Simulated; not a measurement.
The computed numbers are results of PBE, scalar-relativistic (no spin polarisation) in a plane-wave PAW code at 420 eV, Γ-centred 10×10×10 mesh, 0.05 eV Gaussian smearing. The datasets are the program's generated set soft_2.

A compound XRh2Ge2 has these computed properties.

```yaml
Space_group: I4/mmm (No. 139)
Conventional_cell: a = 4.193 Å, b = 4.193 Å, c = 10.458 Å, α = 90.00°, β = 90.00°, γ = 90.00°
Volume: 18.38 Å³/atom
Band_gap: zero (metallic)
Density_of_states_at_the_Fermi_level: 0.78 states/(eV·atom)
Bader_charges: X 1.71; Rh -0.65; Ge -0.21 e
f_electrons_orthogonalised_atomic_orbitals: X 0.54
Formation_energy_from_the_elements_0_K_uncorrected: -0.86 eV/atom
Bulk_modulus_Birch–Murnaghan: 148 GPa
Pressure_derivative_B0′: 5.0
```

Sites: X on 2a, Rh on 4d, Ge on 4e.

**Question.** Which element is X?
A. Th
B. Ac
C. Ra
D. Pa

**Answer.** A. X is Th, so the compound is ThRh2Ge2.

The start was a prototype's sites filled with these elements; the Crystallography Open Database holds the compound in this structure.

No spin–orbit coupling, a notable omission for heavy elements.

Wall time of the runs with 5 atoms in the input, where recorded: PBE fixed-volume relaxation (7 runs), 20 to 33 s each; PBE single point, 47 s. They ran on 4 threads of Arm Neoverse V1. This isn't a like-for-like benchmark. The hosts were shared, so the times are rough. The program was a development build.
